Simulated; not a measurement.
Elements on the sites of an ideal fcc lattice, at a guessed lattice constant:

```xyz
12
Lattice="-3.8552 -3.8552 0.0000 0.0000 3.8552 3.8552 -3.8552 3.8552 -3.8552" Properties=species:S:1:pos:R:3 pbc="T T T"
Ru    0.0000    0.0000    0.0000
Ru   -3.8552    1.9277   -1.9276
Ru    0.0000    1.9276    1.9276
Ru   -5.7829    1.9277    0.0000
Rh   -3.8552    3.8553    0.0000
Pd   -1.9276    1.9276    0.0000
Pd   -1.9276    0.0000    1.9276
Os   -5.7829    0.0000   -1.9276
Os   -3.8552    0.0000    0.0000
Ir   -1.9276   -1.9276    0.0000
Ir   -3.8552    1.9276    1.9276
Ir   -1.9276    3.8552    1.9276
```

Cell and atoms were relaxed without symmetry on coarser meshes and computed once more. These are results of an electronic-structure code, DFT r2SCAN, scalar-relativistic, plane waves, PAW, not measurements.

Cutoff 500 eV; k points 7×7×5 on the computed 12-atom cell (Γ-centred); Gaussian smearing, width 0.10 eV; no spin polarisation.

The relaxation ran on 3×3×2 (shifted) and then 5×5×3 k points with a smearing of 0.1 eV, from sites shaken by 0.02 Å.

Problem. What does the relaxation give?

Solution. A volume of 13.97 Å³/atom and no gap on the mesh. It lies 0.12 eV/atom above the elements' standard states (static lattices, no corrections for gases). The atoms leave their sites by 0.04 Å (root mean square) and 0.06 Å at most, and the cell stretches by up to 0.2 % at fixed volume.

```
CELL_PARAMETERS angstrom
-3.82866 -3.81895 0.00205
0.00135 3.81556 3.81603
-3.83314 3.82556 -3.82735
ATOMIC_POSITIONS crystal
Ru 0.99692 0.99392 0.99577
Ru 0.33138 0.16092 0.66735
Ru 0.99191 0.50055 0.99426
Ru 0.84438 0.67537 0.66538
Rh 0.33157 0.66766 0.66683
Pd 0.16924 0.33549 0.33481
Pd 0.49726 0.50072 0.99545
Os 0.82204 0.16566 0.66742
Os 0.67251 0.33212 0.33425
Ir 0.50379 0.00752 0.99477
Ir 0.67190 0.83829 0.33554
Ir 0.16413 0.83564 0.33614
```

The final mesh leaves forces up to 0.07 eV/Å and stresses up to 0.4 GPa: the relaxation ran on a coarser mesh, so the cell's shape, its bonds and its energy belong partly to that mesh.

Spin-orbit coupling is left out, which matters for the bands of heavy elements. Spin polarisation was left out, and a magnetic state may lie lower.

Cost: 2 runs of about 21 core-minutes in all (earlier runs that led there not counted), on Arm Neoverse V2 (shared hosts).